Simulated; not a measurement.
input.yaml

```yaml
crystal:
  lattice:
    - [0.0, 2.6895877674, 2.6895877674]
    - [2.6895877674, 0.0, 2.6895877674]
    - [2.6895877674, 2.6895877674, 0.0]
  atoms:
    - { symbol: Yb, position: [0.0, 0.0, 0.0] }
hamiltonian:
  xc: rpbe
  pseudopotentials:
    kind: paw
    paw:
      Yb: "pseudopotentials/Yb.paw"
basis:
  ecutwfc: 420
  fft_grid_basis: typed
kpoints:
  mp_grid: { grid: [17, 17, 17], shift: [0, 0, 0] }
magnetization:
  spin_polarized: false
scf:
  occupations: { method: fermi_dirac, width: 0.1 }
```

Output

```
Engine: dft, x86_64-unknown-linux-gnu
Pseudopotentials: kind: paw
Pseudopotential: Yb, paw, valence charge 24, recommended cutoff 420 eV (normal) 
Functional definition: RPBE
  parameter kappa = 0.804
  parameter beta = 0.06672455060314922
  exchange = rpbe_x(kappa = kappa, mu = beta*pi^2/3)
  correlation = pbe_c(beta = beta)
Crystal: 1 atoms, lattice volume = 38.912 Å³
Basis set: ecut = 420 eV, 749 PW (Γ)
Bands: 16, of which v1, the nominal top of the filled ones, is band 12 counted from 1 (11 counted from 0)
Symmetry: 48 space group operations
Space group: Fm-3m (ITA 225), of the structure as read, at distance tolerance 3.4e-5 Å
k-points: 165 of 4913
Non-local potential: Yb, projectors of the file, l = 0: 3, l = 1: 2, l = 2: 2, l = 3: 3
PAW form: soft (Blöchl's): semilocal exchange-correlation on the pseudo side does not see the compensation charge
PAW frozen core: Yb, regenerated for the run's functional, and the local potential with it (the file was generated under x = pbe(κ = 0.804, μ = 0.2195149727645171), c = pbe(β = 0.06672455060314922))
PAW one-centre angular grid: Yb, 590 points (default); XC on 64 Gauss nodes
Initial density: superposition of atomic densities (neutral atoms: chi_scale 0, normalization atom), corrected by the library's trained network
Initial wavefunctions: pseudopotential atomic-orbital guess
Functional: x = rpbe, c = pbe(β = 0.06672455060314922)
SCF iter   1: F=—  HF=-13807.244777 eV  |F-HF|=—  |Δ(HF+E_count)|=         —  Δρ=7.45e-3  dr2=1.80e-2  ethr=1.77e-3  ⟨swp⟩=5.5  Hψ=12927  notcnv=0
SCF iter   2: F=—  HF=-13807.233664 eV  |F-HF|=—  |Δ(HF+E_count)|=   1.11e-2  Δρ=3.39e-3  dr2=3.68e-3  ethr=7.52e-5  ⟨swp⟩=2.0  Hψ=5869  notcnv=0
SCF iter   3: F=—  HF=-13807.232066 eV  |F-HF|=—  |Δ(HF+E_count)|=   1.60e-3  Δρ=1.88e-3  dr2=1.18e-3  ethr=1.53e-5  ⟨swp⟩=1.0  Hψ=2651  notcnv=0
SCF iter   4: F=—  HF=-13807.231674 eV  |F-HF|=—  |Δ(HF+E_count)|=   3.92e-4  Δρ=2.72e-4  dr2=1.58e-5  ethr=4.91e-6  ⟨swp⟩=2.2  Hψ=3936  notcnv=0
SCF iter   5: F=—  HF=-13807.231698 eV  |F-HF|=—  |Δ(HF+E_count)|=   2.39e-5  Δρ=8.81e-5  dr2=4.72e-6  ethr=6.60e-8  ⟨swp⟩=2.1  Hψ=4726  notcnv=0
SCF iter   6: F=—  HF=-13807.231697 eV  |F-HF|=—  |Δ(HF+E_count)|=   6.24e-7  Δρ=5.24e-5  dr2=1.61e-6  ethr=1.97e-8  ⟨swp⟩=2.6  Hψ=5092  notcnv=0
SCF iter   7: F=—  HF=-13807.231697 eV  |F-HF|=—  |Δ(HF+E_count)|=   1.34e-7  Δρ=9.48e-6  dr2=3.51e-8  ethr=4.17e-10  ⟨swp⟩=2.9  Hψ=9147  notcnv=0
SCF iter   8: F=-13807.231697 eV  HF=-13807.231697 eV  |F-HF|=1.12e-8  |Δ(HF+E_count)|=   7.35e-8  Δρ=6.46e-6  dr2=1.22e-8  ethr=1.46e-10  ⟨swp⟩=3.8  Hψ=7506  notcnv=0
SCF 1 converged in 8 iterations: F = -13807.231697 eV  dr2 = 1.22e-8
SCF converged after 8 iterations
Free energy (F): -13807.231697 eV
Harris-Foulkes:  -13807.231697 eV  (|F-HF|=1.12e-8)
Internal energy: -13807.141747 eV  (E = F + TS)
E sigma→0 (E₀):  -13807.186722 eV
Entropy (-TS):   -0.089949 eV (-89.949 meV/atom)
Fermi energy:    9.849437 eV
--- Per-component energies (eV) ---
  E_band       = -23.130994
  E_kinetic    = 352.248005
  E_local      = -6451.381202  (includes V_loc(G=0)·N_el)
  E_nonlocal   = 550.994371
  E_hartree    = 2805.567264
  E_xc         = -162.701748
  E_vxc        = -201.911911  (∫ρ·V_xc dr)
  E_paw        = -7367.003791  (= ΣΔE_a)
  E_vpaw       = 115.795868  (= ΣTr[D̂ρ^β])
  E_aug_tail   = 0.000003  (compensation charges beyond the density's cutoff)
  E_ewald      = -3534.718610
  E_core_change = -0.146039  (= ΣΔE_core)
  E_smearing   = -0.089949  (= −TS)
  E_closure    = 0.000000  (closes the sum)
  Σ components = -13807.231697   (vs F -13807.231697, Δ=0.00e0)
```

Time and hardware: a run of the calculation behind this needed 2.3 s of wall time on 4 threads (processor not recorded). The program was a development build.
